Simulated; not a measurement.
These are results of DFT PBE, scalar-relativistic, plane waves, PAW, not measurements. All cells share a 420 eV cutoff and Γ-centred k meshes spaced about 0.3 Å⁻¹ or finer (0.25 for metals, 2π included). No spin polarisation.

Temperature and zero-point effects are left out.

Two relaxed structures of Ge2Bi2O:

A.

```cif
data_structure
_symmetry_space_group_name_H-M 'Cmc2_1'
_symmetry_Int_Tables_number 36
_cell_length_a 11.7317
_cell_length_b 7.1756
_cell_length_c 6.9961
_cell_angle_alpha 90.000
_cell_angle_beta 90.000
_cell_angle_gamma 90.000
_cell_volume 588.95
loop_
_atom_site_label
_atom_site_type_symbol
_atom_site_symmetry_multiplicity
_atom_site_Wyckoff_symbol
_atom_site_fract_x
_atom_site_fract_y
_atom_site_fract_z
_atom_site_occupancy
Ge1 Ge 8 b 0.63584 0.34672 0.22923 1
Bi1 Bi 8 b 0.64089 0.72577 0.33229 1
O1 O 4 a 0.50000 0.24842 0.31646 1
```

B.

```cif
data_structure
_symmetry_space_group_name_H-M 'P-3m1'
_symmetry_Int_Tables_number 164
_cell_length_a 4.3696
_cell_length_b 4.3696
_cell_length_c 9.2602
_cell_angle_alpha 90.000
_cell_angle_beta 90.000
_cell_angle_gamma 120.000
_cell_volume 153.12
loop_
_atom_site_label
_atom_site_type_symbol
_atom_site_symmetry_multiplicity
_atom_site_Wyckoff_symbol
_atom_site_fract_x
_atom_site_fract_y
_atom_site_fract_z
_atom_site_occupancy
Ge1 Ge 2 c 0.00000 0.00000 0.19287 1
Bi1 Bi 2 d 0.66667 0.33333 0.67409 1
O1 O 1 a 0.00000 0.00000 0.00000 1
```

**Question.** Which form is favoured at zero pressure, and by what margin per atom?

**Answer.** B is lower, by 12 meV/atom. A has space group Cmc2_1 (No. 36), 29.4 Å³/atom and no gap on its mesh; B has space group P-3m1 (No. 164), 30.6 Å³/atom and no gap. In A, around Ge lie 1 O at 1.85 Å and 3 Bi at 2.81–2.85 Å; Bi has 3 Ge at 2.81–2.85 Å; O has 2 Ge at 1.85 Å. In B, Ge has 1 O at 1.79 Å and 3 Bi at 2.81 Å; around Bi lie 3 Ge at 2.81 Å; O has 2 Ge at 1.79 Å. Both come from trial cells of a structure search.

No dispersion correction is applied, so the spacing and binding between layers, chains or molecules are poorly described (P-3m1), and this can change margins and order among such cells. Spin–orbit coupling, which can matter for Bi, is left out. The zero gap of Cmc2_1, P-3m1 may come from the functional, which often closes small gaps, or the cell may be a true semimetal. B has imaginary phonons (to 83i cm⁻¹), so it is a saddle point at this level. Other cells relaxed within their symmetry can be saddle points.

Wall time of the runs, where recorded: PBE phonon run, 9.5 min on 3 threads; PBE cell relaxation (2 runs, 5 to 10 atoms), 2.3 to 17 min each on one thread. They ran on Arm Neoverse V1. Launch command of the longest: `dft run input.yaml --threads 1 --pin off --max-ram 2560MiB --backend cpu --events-out ev --progress --plain --runs-dir out`. This isn't a like-for-like benchmark. The hosts were shared, and the program was a development build.
